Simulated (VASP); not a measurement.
# From VASP inputs to the unnamed code: HgO (rocksalt)

INCAR

```
IBRION = 2
LREAL = .FALSE.
NELM = 120
LASPH = .TRUE.
PREC = Accurate
EDIFF = 1E-7
LCHARG = .FALSE.
NBANDS = 16
EDIFFG = -5E-3
GGA = PS
SIGMA = 0.02
ISIF = 3
LWAVE = .FALSE.
ENCUT = 600
NSW = 40
ISMEAR = -1
```

KPOINTS

```
KPOINTS created by Atomic Simulation Environment
0
Gamma
8 8 8
0 0 0
```

POSCAR

```
Hg O
 1.0000000000000000
     0.0000000000000000    2.4606982793816510    2.4606982793816510
     2.4606982793816510    0.0000000000000000    2.4606982793816510
     2.4606982793816510    2.4606982793816510   -0.0000000000000000
 Hg  O
   1   1
Cartesian
  0.0000000000000000 -0.0000000000000000  0.0000000000000000
  2.4606982793816510  2.4606982793816510  2.4606982793816510
```

VASP ran with the recommended PBE PAW datasets (18 valence electrons in the cell).

Question: Translate these files to an unnamed-code input.

Answer: 

```yaml
crystal:
  lattice:
    - [0.0, 2.4606982794, 2.4606982794]
    - [2.4606982794, 0.0, 2.4606982794]
    - [2.4606982794, 2.4606982794, 0.0]
  atoms:
    - { symbol: Hg, position: [0.0, 0.0, 0.0] }
    - { symbol: O, position: [0.5, 0.5, 0.5] }
kpoints:
  mp_grid: { grid: [8, 8, 8] }
hamiltonian:
  xc: pbesol
scf:
  occupations: { method: fermi_dirac, width: 0.02 }
relax:
  f_tol: 0.005
  cell: {}
```

Other inputs would serve too.

|  | VASP | unnamed code |
| --- | --- | --- |
| relaxed cell vector lengths | 3.428, 3.428, 3.428 Å | 3.417, 3.417, 3.417 Å |
| relaxed cell volume | 28.48 Å³ | 28.22 Å³ |

Each program uses its own PAW datasets. VASP's cell holds 18 valence electrons and the unnamed code's 26.

The PBEsol relaxation behind this (2 atoms in its input) took 14 s (wall time) on one MPI rank of Intel Xeon Platinum 8488C. The command was `mpirun -np 1 vasp_std`. The host was shared with other jobs, which can slow a run.
